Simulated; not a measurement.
# What a trial cell of CaCdC6N6 relaxes into

Level of theory: DFT PBE, scalar-relativistic, plane waves, PAW. Cutoff 420 eV, Gaussian smearing, Γ-centred meshes. Cell and atoms relax first on a coarse mesh and then on a converged one. In between, the cell is made exact in the group found at 0.06 Å. The steps can't lower the symmetry of their start. Collinear spin is switched on along the way, since trial moments persisted in a coarse test.

The cell of CaCdC6N6 is invented: cyanide-bridged rock-salt net of two metals, 0 guest cations a cell (Fm-3m, No. 225). The dimensions are guesses.

```cif
data_structure
_symmetry_space_group_name_H-M 'Fm-3m'
_symmetry_Int_Tables_number 225
_cell_length_a 10.7620
_cell_length_b 10.7620
_cell_length_c 10.7620
_cell_angle_alpha 90.000
_cell_angle_beta 90.000
_cell_angle_gamma 90.000
_cell_volume 1246.46
loop_
_atom_site_label
_atom_site_type_symbol
_atom_site_symmetry_multiplicity
_atom_site_Wyckoff_symbol
_atom_site_fract_x
_atom_site_fract_y
_atom_site_fract_z
_atom_site_occupancy
Ca1 Ca 4 b 0.50000 0.00000 0.00000 1
Cd1 Cd 4 a 0.00000 0.00000 0.00000 1
C1 C 24 e 0.18593 0.00000 0.00000 1
N1 N 24 e 0.29465 0.00000 0.00000 1
```

The zero of energy is the elements' standard structures at the same level (N₂ as a molecule); no fitted shifts are applied.

Task: Which structure results?

Result: The symmetry stays Fm-3m (No. 225). The volume per atom grows by 30.2 %, from 22.3 to 29.0 Å³. The shortest distance goes from 1.17 Å (C–N) to 1.16 Å (C–N). The energy falls by about 0.25 eV/atom (the start's value is from the coarse mesh). Conventional cell: a = 11.751 Å. Ca is surrounded by 6 N at 2.46 Å; Cd is surrounded by 6 C at 2.25 Å; C is surrounded by 1 N at 1.16 Å and 1 Cd at 2.25 Å; N is surrounded by 1 C at 1.16 Å and 1 Ca at 2.46 Å.

```
Ca Cd C N
1.0
     0.00000    5.87559    5.87559
     5.87559    0.00000    5.87559
     5.87559    5.87559    0.00000
Ca Cd C N
1 1 6 6
Direct
  0.50000 0.50000 0.50000
  0.00000 0.00000 0.00000
  0.80841 0.19159 0.19159
  0.19159 0.80841 0.19159
  0.19159 0.19159 0.80841
  0.19159 0.80841 0.80841
  0.80841 0.19159 0.80841
  0.80841 0.80841 0.19159
  0.70940 0.29060 0.29060
  0.29060 0.70940 0.29060
  0.29060 0.29060 0.70940
  0.29060 0.70940 0.70940
  0.70940 0.29060 0.70940
  0.70940 0.70940 0.29060
```

Task: Give its energy and gap.

Result:

| Item | Value |
| --- | --- |
| Energy over the elements | +0.506 eV/atom |
| Gap on the 6×6×6 mesh of the 14-atom cell | 0.57 eV |
| Net moment per atom | 0.14 μB |
| Moment by site | Cd 0.3 μB |

It can't be a ground state, since the elements alone are lower.

The last run used collinear spin and Gaussian smearing of 0.02 eV. Kohn–Sham gaps at this level usually fall short of measured ones. The reference form of C is held partly by dispersion forces, which this level lacks. The magnetic state reached may not be the lowest. A structure relaxed within its symmetry needn't be a true minimum. In all, the 3 runs took 6.1 min on 1 thread of Intel(R) Xeon(R) Platinum 8259CL CPU @ 2.50GHz (Skylake/Cascade Lake), with other jobs on the host. Site moments count only spheres around the atoms; the net moment includes the space between them.
